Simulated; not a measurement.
Relaxing BiS3

Method: DFT PBE, scalar-relativistic, plane waves, PAW. Cutoff 420 eV, Γ-centred k mesh, Gaussian smearing, no spin polarisation in the final step.

The start puts BiS3 on the BiF3 (D0_3) structure type (Fm-3m, No. 225), with S in place of F, at a guessed volume.

```yaml
crystal:
  lattice:
    - [0.00000, 3.77121, 3.77121]
    - [3.77121, 0.00000, 3.77121]
    - [3.77121, 3.77121, 0.00000]
  atoms:
    - { symbol: Bi, position: [0.00000, 0.00000, 0.00000] }
    - { symbol: S, position: [0.50000, 0.50000, 0.50000] }
    - { symbol: S, position: [0.25000, 0.25000, 0.25000] }
    - { symbol: S, position: [0.75000, 0.75000, 0.75000] }
```

Cell and atoms relax at zero pressure; the relaxation can't lower the symmetry of the start. After a coarse first stage the cell is made exact in the group found at 0.06 Å.

Formation energies are uncorrected and refer to the elements' standard structures at the same level.

Q: What does it relax into?

A: It keeps Fm-3m (No. 225). The result has the BiF3 (D0_3) structure. Conventional cell: a = 6.831 Å. Bi has 8 S at 2.96 Å and 6 S at 3.42 Å; around S on Wyckoff site b (1 atom of the primitive cell) lie 8 S at 2.96 Å and 6 Bi at 3.42 Å; S on Wyckoff site c (2 atoms of the primitive cell) has 4 Bi at 2.96 Å, 4 S at 2.96 Å and 6 S at 3.42 Å.

```cif
data_structure
_symmetry_space_group_name_H-M 'Fm-3m'
_symmetry_Int_Tables_number 225
_cell_length_a 6.8315
_cell_length_b 6.8315
_cell_length_c 6.8315
_cell_angle_alpha 90.000
_cell_angle_beta 90.000
_cell_angle_gamma 90.000
_cell_volume 318.82
loop_
_atom_site_label
_atom_site_type_symbol
_atom_site_symmetry_multiplicity
_atom_site_Wyckoff_symbol
_atom_site_fract_x
_atom_site_fract_y
_atom_site_fract_z
_atom_site_occupancy
Bi1 Bi 4 a 0.00000 0.00000 0.00000 1
S1 S 4 b 0.50000 0.00000 0.00000 1
S2 S 8 c 0.25000 0.75000 0.75000 1
```

Q: What are its volume, energy, density and gap?

A: The volume per atom is 19.93 Å³. The density is 6.36 g/cm³, the energy over the elements is 0.49 eV/atom and the gap on the 12×12×12 mesh is 0 eV (a metal).

The final run used a 12×12×12 mesh on its 4-atom cell and 0.10 eV smearing. For metals, differences of a few meV/atom aren't resolved. Spin–orbit coupling is left out. A structure relaxed within its symmetry needn't be a true minimum.

Cost: 3 runs of about 0.79 core-minutes in all, on Arm Neoverse V1 (shared hosts).